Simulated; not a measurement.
This Ti₄NO₃ structure is the end of a relaxation. The cell was found from a structure generator's guess, not taken from experiment.

Method: DFT PBE, scalar-relativistic, plane waves, PAW. Cutoff 420 eV, Γ-centred mesh, Gaussian smearing, collinear spin.

```
Ti N O
1.0
     3.02021    0.00000    0.00000
     0.00000    3.02021    0.00000
     0.00000    0.00000    8.56944
Ti N O
4 1 3
Cartesian
  0.0000 0.0000 0.0000
  1.5101 1.5101 2.2268
  0.0000 0.0000 4.2847
  1.5101 1.5101 6.3427
  1.5101 1.5101 4.2847
  0.0000 0.0000 2.1367
  0.0000 0.0000 6.4327
  1.5101 1.5101 0.0000
```

The zero of energy is the elements' standard structures at the same level (N₂, O₂ as molecules); no fitted shifts are applied.

(1) Find its symmetry and describe it.

(2) How far does it lie from the elements in energy?

(3) Is it a metal?

(4) Which magnetic moments does it keep?

## Answers

(1) P4/mmm (No. 123), with N and O ordered on rock salt sites. Conventional cell: a = 3.020 Å, c = 8.569 Å. Ti on a site of symmetry 4/mmm has 6 O at 2.14 Å; Ti on a site of symmetry 4mm is surrounded by 1 N at 2.06 Å and 5 O at 2.14–2.23 Å; N has 6 Ti at 2.06–2.14 Å; O on a site of symmetry 4mm is surrounded by 6 Ti at 2.14–2.15 Å; 2 more sites not described.

(2) −2.16 eV/atom.

(3) Yes, bands cross the Fermi level on the 12×12×6 mesh.

(4) 0.00 μB per atom net, the space between the atoms included; by site: all under 0.1 μB.

The last run used collinear spin, a 12×12×6 mesh (in the run's order of axes) for its 8-atom cell and Gaussian smearing of 0.10 eV. Symmetry constrained the relaxation, so the result can be a saddle point. Another cell of Ti4NO3 relaxed alike but without spin, in P-6m2, lies 57 meV/atom lower, so this cell isn't the stable form at this level.

Wall times with 8 atoms in the input, where recorded: PBE single point, 64 s; PBE cell relaxation (3 runs), 5.8 to 12 min each. They ran on one thread of Intel Xeon at 2.5 GHz (Skylake/Cascade Lake). Launch command: `dft run input.yaml --threads 1 --pin off --max-ram 2560MiB --backend cpu --events-out ev --progress --plain --runs-dir out`. The times give a sense of scale, and aren't a controlled comparison. The hosts were shared, so the times are rough. The program was a development build.
